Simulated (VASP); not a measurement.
A run of VASP 6.6.1 is set up as follows.

File INCAR:

```
ALGO = Normal
EDIFF = 1E-6
ENCUT = 400
GGA = RP
ISIF = 2
ISMEAR = 0
ISYM = 0
IVDW = 12
LASPH = True
LCHARG = False
LREAL = False
LWAVE = False
NBANDS = 15
NELM = 80
PREC = Accurate
SIGMA = 0.01
```

The input KPOINTS:

```
k-points
0
Gamma
  1 1 1
```

POSCAR

```
H2C                                     
1.0
   13.0146151263      0.0000000000      0.0000000000
    0.0000000000     13.5146151263      0.0000000000
    0.0000000000      0.0000000000     14.0146151263
  C               H             
     2     4
Selective dynamics
Direct
     0.5432027012999967    0.4875295362000003    0.4812177697999971   F   F   F
     0.4557465831365733    0.5202657023676056    0.5192354666373624   T   T   T
     0.5651186226958820    0.4096132588054446    0.4843618335108243   T   T   T
     0.5968690638748160    0.5371520280650733    0.4452231715576657   T   T   T
     0.4342161829568683    0.5983134218248525    0.5158786293527448   T   T   T
     0.4023409462115169    0.4702679330099405    0.5551686468713193   T   T   T
```

Potentials or basis: VASP PAW PBE potentials, release 64 (C, H).

The run is started by

```sh
$ cat potpaw_PBE.64/C/POTCAR potpaw_PBE.64/H/POTCAR > POTCAR
$ mpirun -np 1 vasp_gam > vasp.out
```

Q: Predict the gap between the frontier levels.

A: 5.68 eV.

Q: What does it give for the dispersion energy per atom?

A: -0.060 eV.

Q: Estimate the largest force.

A: 0.264 eV/Å.

Forces in eV/Å, atoms in the order of the input:
```
C    0.226 -0.088 -0.105
C   -0.187  0.073  0.088
H   -0.007 -0.029  0.009
H    0.007  0.029 -0.009
H   -0.022 -0.004  0.012
H   -0.016  0.019  0.006
```

Caveat: the PAW data sets were made with another functional, which shifts forces and pressure a little.

Time and hardware: the RPBE+D3(BJ) single point behind this (6 atoms in its input) took 1.8 min of wall time on one MPI rank of Intel Xeon 6975P-C (Granite Rapids). The host was shared, so the time is rough.
